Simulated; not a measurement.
Relaxed sheet of SiPbCl₂ (a trial structure of the chair type):

```
CELL_PARAMETERS angstrom
4.56721 0.00000 0.00000
-2.28361 3.95532 0.00000
0.00000 0.00000 34.73333
ATOMIC_POSITIONS crystal
Si 0.33333 0.66667 0.47080
Pb 0.66667 0.33333 0.45044
Cl 0.33333 0.66667 0.53119
Cl 0.66667 0.33333 0.38010
```

Method: DFT PBE+D3(BJ), scalar-relativistic, plane waves, PAW. Cutoff 420 eV; k points 12×12×1 on the computed 4-atom cell (Γ-centred); Gaussian smearing, width 0.10 eV; no spin polarisation. The sheet is isolated along c (Coulomb cut-off).

Atoms relax at each strain; stress is positive in compression. Unstrained: gap none (metal or semimetal), thickness 5.248 Å.

(1) How does it respond to biaxial strain of -4, -2, +2, +4, +7 %?

Spin-orbit coupling is left out, which matters for the bands of heavy elements.

Results:

(1)
```
strain (%)  ΔE (meV/cell)  σxx (N/m)  σyy (N/m) gap thickness (Å)
        -4           61.5       1.52       1.52  none (metal or semimetal)          5.311
        -2           14.2       0.67       0.67  none (metal or semimetal)          5.277
        +2           12.3      -0.51      -0.51  none (metal or semimetal)          5.225
        +4           44.0      -0.82      -0.82  none (metal or semimetal)          5.209
        +7          112.1      -1.08      -1.08  none (metal or semimetal)          5.194
```

Wall time of the runs with 4 atoms in the input, where recorded: PBE+D3(BJ) relaxation (5 runs), 89 s to 2.1 min each; PBE+D3(BJ) cell relaxation, 2.7 min. They ran on one thread (processor not recorded). Launch command: `dft run input.yaml --threads 1 --pin off --max-ram 3072MiB --backend cpu --events-out ev --progress --plain --runs-dir out`. Each time covers all that its run computed. The program was a development build.
